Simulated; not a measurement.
Method: DFT PBE, scalar-relativistic, plane waves, PAW. Plane waves to 420 eV, an 8×8×8 mesh through Γ for the 5-atom cell and 0.10 eV Gaussian smearing; no spin polarisation.

Energies over the elements count from the elements' standard structures at the same level, with no fitted energy shifts.

Question: Give a relaxed trial structure of a cubic metal made of K, Se and Ta, with a formation energy near −0.76 eV/atom and about 27 Å³ per atom, in a cell of 5 atoms. Its symmetry should be Pm-3m (No. 221).

Answer: KTaSe3, space group Pm-3m (No. 221). K is surrounded by 12 Se at 3.62 Å; Ta is surrounded by 6 Se at 2.56 Å; Se is surrounded by 2 Ta at 2.56 Å, 4 K at 3.62 Å and 8 Se at 3.62 Å.

```cif
data_structure
_symmetry_space_group_name_H-M 'Pm-3m'
_symmetry_Int_Tables_number 221
_cell_length_a 5.1145
_cell_length_b 5.1145
_cell_length_c 5.1145
_cell_angle_alpha 90.000
_cell_angle_beta 90.000
_cell_angle_gamma 90.000
_cell_volume 133.79
loop_
_atom_site_label
_atom_site_type_symbol
_atom_site_symmetry_multiplicity
_atom_site_Wyckoff_symbol
_atom_site_fract_x
_atom_site_fract_y
_atom_site_fract_z
_atom_site_occupancy
K1 K 1 a 0.00000 0.00000 0.00000 1
Ta1 Ta 1 b 0.50000 0.50000 0.50000 1
Se1 Se 3 c 0.00000 0.50000 0.50000 1
```

* Volume per atom: 26.76 Å³
* Density: 5.67 g/cm³
* Formation energy: −0.76 eV/atom
* Gap on the 8×8×8 mesh of the 5-atom cell: 0 eV (a metal)

The structure comes from a generated guess, relaxed at this level; another structure or a mixture of phases may lie lower. Other answers may fit too; this one was computed.

Spin–orbit coupling, which can matter for Ta, is left out. The reference form of Se is held partly by dispersion forces, which this level lacks. A later test with randomly moved atoms came back to the same energy, though modes that don't fit the test's cell weren't probed.

Wall time of the runs with 5 atoms in the input, where recorded: PBE single point (3 runs), 2 to 7 s each; PBE cell relaxation (2 runs), 11 to 28 s each. They ran on one thread of Intel Xeon Platinum 8488C (Sapphire Rapids). Launch command: `dft run input.yaml --threads 1 --pin off --max-ram 2560MiB --backend cpu --events-out ev --progress --plain --runs-dir out`. Each time covers all that its run computed. The hosts were shared, so the times are rough. The program was a development build.
